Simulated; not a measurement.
A trial structure of MoBr2 was built thus: random cell by space group and Wyckoff sites (P4_2/mmc, No. 131). Lengths were set from tabulated atomic sizes, so they are only a guess.

```cif
data_structure
_symmetry_space_group_name_H-M 'P4_2/mmc'
_symmetry_Int_Tables_number 131
_cell_length_a 4.3729
_cell_length_b 4.3729
_cell_length_c 9.1226
_cell_angle_alpha 90.000
_cell_angle_beta 90.000
_cell_angle_gamma 90.000
_cell_volume 174.44
loop_
_atom_site_label
_atom_site_type_symbol
_atom_site_symmetry_multiplicity
_atom_site_Wyckoff_symbol
_atom_site_fract_x
_atom_site_fract_y
_atom_site_fract_z
_atom_site_occupancy
Mo1 Mo 2 d 0.00000 0.50000 0.50000 1
Br1 Br 4 g 0.00000 0.00000 0.86045 1
```

Level of theory: DFT PBE, scalar-relativistic, plane waves, PAW. Cutoff 420 eV, Gaussian smearing, Γ-centred meshes. Cell and atoms relax first on a coarse mesh, the cell is then made exact in the group found at 0.06 to 0.08 Å, and last on a converged mesh; the steps can't lower the symmetry of their start. Collinear spin, starting moments Mo 1.0 (×2) μB.

A guess keeps its type if space group and coordination stay and the shape of the cell changes little (axis ratios within about 15 %, angles within 6°); the volume may change.

Q: Will the relaxed cell still be of the starting type?

A: It doesn't keep its type. The symmetry stays P4_2/mmc (No. 131). The volume per atom grows by 30.1 %, from 29.1 to 37.8 Å³. The shortest distance goes from 2.02 Å (Br–Br) to 2.60 Å (Mo–Br). The ratio c/a of the conventional cell changes by a factor of 2.00. Counting neighbours within 15 % of an atom's shortest distance, the start has Br 1, Mo 4 and the end Br 2, Mo 4. In detail, at the end Mo is surrounded by 4 Br at 2.60 Å; around Br lie 2 Mo at 2.60 Å.

```cif
data_structure
_symmetry_space_group_name_H-M 'P4_2/mmc'
_symmetry_Int_Tables_number 131
_cell_length_a 3.7873
_cell_length_b 3.7873
_cell_length_c 15.8175
_cell_angle_alpha 90.000
_cell_angle_beta 90.000
_cell_angle_gamma 90.000
_cell_volume 226.88
loop_
_atom_site_label
_atom_site_type_symbol
_atom_site_symmetry_multiplicity
_atom_site_Wyckoff_symbol
_atom_site_fract_x
_atom_site_fract_y
_atom_site_fract_z
_atom_site_occupancy
Mo1 Mo 2 d 0.00000 0.50000 0.50000 1
Br1 Br 4 g 0.00000 0.00000 0.88694 1
```

The last run used collinear spin, an 8×8×2 mesh (in the run's order of axes) for its 6-atom cell and Gaussian smearing of 0.10 eV. No dispersion correction is applied, so the spacing and binding between layers, chains or molecules are poorly described. The magnetic state reached may not be the lowest. A structure relaxed within its symmetry needn't be a true minimum. Another cell of the same search, in P2_1/m, lies 226 meV/atom lower, so this cell isn't the stable form at this level.

Timing: 4 of the runs behind this (PBE cell relaxation; inputs of 6 atoms) needed 1.8 to 6.2 min of wall time each, on 1 to 4 threads of Intel Xeon at 2.7 GHz. Launch command of the longest: `dft run input.yaml --threads 1 --pin off --max-ram 2560MiB --backend cpu --events-out ev --progress --plain --runs-dir out`. The hosts were shared with other jobs. The program was a development build.
